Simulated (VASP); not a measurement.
InBiO4:

```xyz
12
Lattice="4.9309 -0.0110 0.0627 -0.0131 5.9879 -0.0112 -0.0912 -0.0099 5.4509" Properties=species:S:1:pos:R:3 pbc="T T T"
In    2.3808    4.0257    1.3109
In    2.3613    1.9431    4.1489
Bi    4.8107    4.9132    4.1781
Bi   -0.0090    1.0604    1.3793
O     1.1833    3.6173    5.0747
O     3.5557    3.5111    3.1865
O     1.0371    5.3756    2.3352
O     3.7786    5.3846    0.3711
O     3.5251    2.4025    0.4631
O     1.2462    2.4759    2.3171
O     3.6969    0.5784    3.1832
O     0.9869    0.6218    5.1457
```

The cell was built by a generator and needn't be a form met in nature.

```yaml
Program: VASP 6.6.1
Task: relaxation of cell and atoms
Functional: PBE
Potentials_or_basis: VASP PAW PBE potentials, release 64 (In_d, Bi_d, O)
Cutoff: 520 eV
k_mesh: 5 × 4 × 4
Occupations: gaussian, width 0.15 eV
Spin: no spin polarisation
```

At the start: pressure 3.6 GPa; volume 13.41 Å³/atom.

Q: How do energy, volume and symmetry change on relaxing?

A: Over 16 steps the energy falls by 36.0 meV/atom and the volume is 13.66 Å³/atom (+1.8 %); space group P2/c (No. 13, to 0.05 Å).

Step by step:
```csv
step,energy change (eV),largest force (eV/Å),pressure (GPa),volume (Å³)
1,0.0000,1.8248,3.64,160.97
2,-0.2034,1.6132,-3.38,168.11
3,-0.3388,0.6613,-1.28,165.13
4,-0.4033,0.3553,0.18,163.40
5,-0.4058,0.3753,0.59,162.99
6,-0.4219,0.1864,0.07,163.65
7,-0.4219,0.1866,0.09,163.65
8,-0.4265,0.1226,-0.17,163.95
9,-0.4269,0.1202,-0.22,164.06
10,-0.4296,0.0739,0.03,163.78
11,-0.4297,0.0945,0.08,163.75
12,-0.4309,0.0366,0.07,163.78
13,-0.4311,0.0568,0.07,163.79
14,-0.4316,0.0429,-0.04,163.96
15,-0.4316,0.0497,-0.07,163.99
16,-0.4319,0.0260,0.00,163.94
```

Final structure:
```xyz
12
Lattice="5.0099 -0.0018 0.0014 -0.0024 5.9745 0.0009 -0.1610 0.0007 5.4771" Properties=species:S:1:pos:R:3 pbc="T T T"
In    2.4300    4.0262    1.3811
In    2.3499    1.9633    4.1150
Bi    4.8547    4.9378    4.1175
Bi    4.9334    1.0499    1.3782
O     1.1548    3.6095    5.0443
O     3.5501    3.6002    3.1872
O     1.0453    5.3986    2.3693
O     3.8135    5.3936    0.3868
O     3.6262    2.3846    0.4495
O     1.2278    2.3882    2.3088
O     3.7304    0.5896    3.1218
O     0.9596    0.6041    5.1038
```

Cost: the PBE cell relaxation behind this (12 atoms in its input) took 8.8 min on 4 MPI ranks of Intel Xeon Platinum 8259CL (Skylake/Cascade Lake). Command: `mpirun -np 4 vasp_std > vasp.out`. The host was shared with other jobs.
